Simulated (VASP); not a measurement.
# NaH: RPA pressure from two volumes

NaH, Fm-3m (no. 225), 2 atoms in the cell. PBE, RPA total energies; PAW potentials Na_sv_GW, H_GW (PBE set).

k mesh of the exchange step: 10 × 10 × 10; Volumes (share of the given one): 0.97, 1.03; Procedure: DFT and exact exchange, then all-in-one ACFDT.

## Input

INCAR.step1:
```
SYSTEM = NaH
ISMEAR = 0
SIGMA = 0.05
EDIFF = 1E-8
PREC = Accurate
LASPH = .True.
LREAL = .False.
LCHARG = .False.
ENCUT = 600
GGA = PE
LWAVE = .True.
ALGO = Normal
KPAR = 4
```

INCAR.step2:
```
SYSTEM = NaH
ISMEAR = 0
SIGMA = 0.05
EDIFF = 1E-8
PREC = Accurate
LASPH = .True.
LREAL = .False.
LCHARG = .False.
ENCUT = 600
GGA = PE
ALGO = Eigenval
NELM = 1
LWAVE = .False.
PRECFOCK = Normal
LHFCALC = .True.
AEXX = 1.0
ALDAC = 0.0
AGGAC = 0.0
HFRCUT = -1
KPAR = 4
```

INCAR.step3:
```
SYSTEM = NaH
ISMEAR = 0
SIGMA = 0.05
EDIFF = 1E-8
PREC = Accurate
LASPH = .True.
LREAL = .False.
LCHARG = .False.
ENCUT = 600
GGA = PE
ALGO = ACFDT
NOMEGA = 16
LWAVE = .False.
PRECFOCK = Normal
ESF_SPLINES = .True.
```

KPOINTS.step1:
```
Automatic mesh
0
Gamma
  10 10 10
  0 0 0
```

KPOINTS.step3:
```
Automatic mesh
0
Gamma
  3 3 3
  0 0 0
```

POSCAR.step1:
```
NaH
1.0
    0.0000000000      2.4153518502      2.4153518502
    2.4153518502      0.0000000000      2.4153518502
    2.4153518502      2.4153518502      0.0000000000
Na H
1 1
Direct
    0.0000000000      0.0000000000      0.0000000000
    0.5000000000      0.5000000000      0.5000000000
```

POSCAR.step4:
```
NaH
1.0
    0.0000000000      2.4641599871      2.4641599871
    2.4641599871      0.0000000000      2.4641599871
    2.4641599871      2.4641599871      0.0000000000
Na H
1 1
Direct
    0.0000000000      0.0000000000      0.0000000000
    0.5000000000      0.5000000000      0.5000000000
```

Commands (each step's output is kept before the next begins):
```
cat potpaw_PBE.64/Na_sv_GW/POTCAR potpaw_PBE.64/H_GW/POTCAR > POTCAR
cp INCAR.step1 INCAR
cp KPOINTS.step1 KPOINTS
cp POSCAR.step1 POSCAR
mpirun -np 4 vasp_std > vasp.out
cp INCAR.step2 INCAR
mpirun -np 4 vasp_std > vasp.out
rm WAVECAR CHG
cp INCAR.step3 INCAR
cp KPOINTS.step3 KPOINTS
mpirun -np 4 vasp_std > vasp.out
rm WAVECAR CHG
cp INCAR.step1 INCAR
cp KPOINTS.step1 KPOINTS
cp POSCAR.step4 POSCAR
mpirun -np 4 vasp_std > vasp.out
cp INCAR.step2 INCAR
mpirun -np 4 vasp_std > vasp.out
rm WAVECAR CHG
cp INCAR.step3 INCAR
cp KPOINTS.step3 KPOINTS
mpirun -np 4 vasp_std > vasp.out
```

## Result

- RPA pressure (GPa): -1.7
- Volumes (Å³/atom): 14.091, 14.963
- Energy, smaller less larger volume (meV/atom): -9.4
- Pressure with exact exchange and no correlation (GPa): 0.8
- Pressure from correlation alone (GPa): -2.6
- Pressure in PBE (GPa): -0.6

The pressure is the energy difference between the two volumes (0.97 and 1.03 of the given one) over their difference.

VASP 6.6.1 took 685 s on 4 cores (AMD EPYC 9R45 (Zen 5)), a shared host.
